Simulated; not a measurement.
All cells: G0W0@PBE, plasmon-pole screening, hard PAW set made for 700 eV; response cutoff 200 eV, empty bands to 200 eV, primitive cells on a 4×4×4 mesh, the pole fitted at a frequency of each cell's own, no spin-orbit coupling. Band edges are those of the mesh. The mesh is coarse, the sums aren't at the basis limit and many cells are compressed or hypothetical, so the values aren't those of the ambient crystals.

Problem. Which cell has the G0W0 correction to the gap between the Kohn-Sham band edges equal to 1.01 eV?
A. LiH (Fm-3m), 2 atoms, 8.5 Å³ an atom
B. Li2O (Fm-3m), 3 atoms, 7.4 Å³ an atom
C. NaCl (Fm-3m), 2 atoms, 15.3 Å³ an atom
D. BaO (Fm-3m), 2 atoms, 16.6 Å³ an atom

Solution. D. The others: Li2O 2.33 eV, LiH 1.75 eV, NaCl 2.76 eV.

Model cells at fixed atoms, which needn't be the relaxed known crystals.
